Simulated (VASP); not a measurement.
Crystal: ZnAg2SnS4.

```xyz
8
Lattice="-2.7936 2.7936 5.5776 2.7936 -2.7936 5.5776 2.7936 2.7936 -5.5776" Properties=species:S:1:pos:R:3 pbc="T T T"
Zn    2.7936    0.0000    2.7888
Ag    0.0000    0.0000    0.0000
Ag    0.0000    2.7936    2.7888
Sn    0.0000    0.0000    5.5776
S     4.2251    1.3599    1.4302
S     1.3599    1.3622   -1.4302
S    -1.4315    1.4337    7.0078
S     1.4337    1.4315    4.1474
```

The cell was built by a generator and needn't be a form met in nature.

```yaml
Program: VASP 6.6.1
Task: relaxation of cell and atoms
Functional: PBEsol
Potentials_or_basis: VASP PAW PBE potentials, release 64 (Zn, Ag, Sn_d, S)
Cutoff: 600 eV
k_mesh: 8 × 8 × 8
Occupations: gaussian, width 0.03 eV
Spin: no spin polarisation
```

At the start: pressure 1.7 GPa; volume 21.76 Å³/atom.

**Question.** Where does the relaxation end?

**Answer.** Over 11 steps the energy falls by 46.2 meV/atom and the volume is 22.28 Å³/atom (+2.4 %); space group I-4 (No. 82, to 0.05 Å).

Step by step:
```tsv
step	energy change (eV)	largest force (eV/Å)	pressure (GPa)	volume (Å³)
1	0.0000	1.2421	1.65	174.12
2	-0.2420	0.6779	-0.81	179.84
3	-0.2884	0.3521	-2.11	183.80
4	-0.3540	0.1170	0.51	177.17
5	-0.3562	0.0686	0.09	178.14
6	-0.3610	0.0322	0.06	178.19
7	-0.3667	0.0868	-0.05	178.30
8	-0.3688	0.0287	0.07	178.02
9	-0.3691	0.0158	0.14	177.90
10	-0.3689	0.0149	-0.20	178.73
11	-0.3692	0.0086	-0.01	178.23
```

Final structure:
```xyz
8
Lattice="-2.8575 2.8575 5.4571 2.8575 -2.8575 5.4571 2.8575 2.8575 -5.4571" Properties=species:S:1:pos:R:3 pbc="T T T"
Zn    2.8575    0.0000    2.7286
Ag    0.0000    0.0000    0.0000
Ag    0.0000    2.8575    2.7286
Sn    0.0000    0.0000    5.4571
S     4.1783    1.3884    1.4097
S     1.3884    1.5366   -1.4097
S    -1.3209    1.4691    6.8668
S     1.4691    1.3209    4.0475
```

Caveat: the PAW data sets were made with another functional, which shifts forces and pressure a little.

Time and hardware: the PBEsol cell relaxation behind this (8 atoms in its input) took 14 min (wall time) on 8 MPI ranks of Intel Xeon Platinum 8488C (Sapphire Rapids). The command was `mpirun -np 8 vasp_std > vasp.out`. The host was shared with other jobs.
